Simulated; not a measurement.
Method: DFT PBE, scalar-relativistic, plane waves, PAW. Cutoff 420 eV, Γ-centred meshes of about 0.25 Å⁻¹ or finer for metals and 0.3 Å⁻¹ for insulators (2π included), Gaussian smearing. No spin polarisation.

A search over trial structures of Zr₂Zn₃N₂ gave this relaxed cell.

```cif
data_structure
_symmetry_space_group_name_H-M 'I4/mmm'
_symmetry_Int_Tables_number 139
_cell_length_a 3.2350
_cell_length_b 3.2350
_cell_length_c 18.3711
_cell_angle_alpha 90.000
_cell_angle_beta 90.000
_cell_angle_gamma 90.000
_cell_volume 192.25
loop_
_atom_site_label
_atom_site_type_symbol
_atom_site_symmetry_multiplicity
_atom_site_Wyckoff_symbol
_atom_site_fract_x
_atom_site_fract_y
_atom_site_fract_z
_atom_site_occupancy
Zr1 Zr 4 e 0.00000 0.00000 0.18518 1
Zn1 Zn 4 e 0.00000 0.00000 0.42597 1
Zn2 Zn 2 a 0.00000 0.00000 0.00000 1
N1 N 4 e 0.00000 0.00000 0.30505 1
```

Question: Does it survive phonon and random-displacement tests?

Answer: As far as tested, yes. The phonons at Γ show no imaginary mode. (Phonon run: 14×14×14 k mesh, Gaussian smearing of 0.10 eV.) After random moves of the atoms it relaxes back. Other q points weren't tested. The optical modes at Γ run from 70 to 447 cm⁻¹. Zr has 5 N at 2.20–2.29 Å, 4 Zn at 3.07 Å, 8 Zr at 3.23–3.30 Å and 1 Zn at 3.40 Å; Zn on a site of symmetry 4mm has 1 N at 2.22 Å, 5 Zn at 2.66–2.72 Å and 4 Zr at 3.07 Å; Zn on a site of symmetry 4/mmm has 8 Zn at 2.66 Å, 4 Zn at 3.23 Å and 2 Zr at 3.40 Å; around N lie 5 Zr at 2.20–2.29 Å and 1 Zn at 2.22 Å.

Phonons of metals hang on the k mesh and the smearing.

Wall time of the runs, where recorded: PBE cell relaxation (7 atoms), 7.5 min on one thread; PBE phonon run, 26 min on 3 threads. They ran on Intel Xeon 6975P-C (Granite Rapids). Launch command of the longer: `dft run input.yaml --threads 3 --pin off --max-ram 7680MiB --backend cpu --events-out ev --progress --plain --runs-dir out`. The times give a sense of scale, and aren't a controlled comparison. The hosts were shared with other jobs. The program was a development build.
